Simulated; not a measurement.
Method: DFT PBE, scalar-relativistic, plane waves, PAW. Cutoff 420 eV, Γ-centred meshes of about 0.25 Å⁻¹ or finer for metals and 0.3 Å⁻¹ for insulators (2π included), Gaussian smearing. No spin polarisation.

Relaxed structures of Sc3BP4, with energies over the first row. Coordination counts P atoms around B and Sc (those within 1.25 times the shortest such distance or 1.15 times the sum of covalent radii; a plus sign parts nearer from farther groups; a slash parts the counts of unlike sites).

```csv
#,form,sites,V (Å³/atom),coordination,ΔE (meV/atom)
1,R3m,"Sc 9b; B 3a; P 3a, 9b",18.7,"Sc 6, B 3",0
2,P-42_1c,"Sc 4d, 2a; B 2b; P 8e",16.9,"Sc 6/8, B 4",129
3,P1,"Sc 1a, 1a, 1a; B 1a; P 1a, 1a, 1a, 1a",18.1,"Sc 6, B 3",141
4,Fmm2,"Sc 8b, 4a; B 4a; P 8c, 8d",19.1,"Sc 6, B 2",144
```

A further structure, relaxed alike:

```
CELL_PARAMETERS angstrom
-3.20783 3.20783 3.20783
3.20783 -3.20783 3.20783
3.20783 3.20783 -3.20783
ATOMIC_POSITIONS crystal
Sc 0.00000 0.50000 0.50000
Sc 0.50000 0.00000 0.50000
Sc 0.50000 0.50000 0.00000
B 0.00000 0.00000 0.00000
P 0.62887 0.62887 0.62887
P 0.00000 0.00000 0.37113
P 0.00000 0.37113 0.00000
P 0.37113 0.00000 0.00000
```

Task: Where does it fall in the ranking, and at what energy?

Result: It is the highest, 202 meV/atom above row 1, with space group I-43m (No. 217) and 16.5 Å³/atom. Counting P atoms around B and Sc, this cell has Sc 4+4, B 4 and row 1 has Sc 6, B 3. Around Sc lie 4 P at 2.63 Å, 4 P at 3.09 Å, 2 B at 3.21 Å and 4 Sc at 3.21 Å; B is surrounded by 4 P at 2.06 Å and 6 Sc at 3.21 Å; P is surrounded by 1 B at 2.06 Å, 3 Sc at 2.63 Å and 3 Sc at 3.09 Å.

The k mesh leaves some 4 meV/atom of noise in the energy of each metallic cell. Trial moments fell under 0.15 μB along the way in P-42_1c, P1, Fmm2 and I-43m; another start might hold them. With atoms moved at random, row 1 came back. Row 2, row 3, row 4 and the further cell had no clear such test and can be saddle points.

Wall time of the runs, where recorded: PBE single point (4 runs, 8 to 16 atoms), 11 s to 1.8 min each on one thread; PBE cell relaxation (5 runs, 8 to 16 atoms), 44 s to 6.8 min each on one thread; PBE phonon run, 1.8 min on 3 threads. They ran on AMD EPYC 7B13 (Zen 3). Launch command of the longest: `dft run input.yaml --threads 1 --pin off --max-ram 2560MiB --backend cpu --events-out ev --progress --plain --runs-dir out`. The times give a sense of scale, and aren't a controlled comparison. The hosts were shared, so the times are rough. The program was a development build.
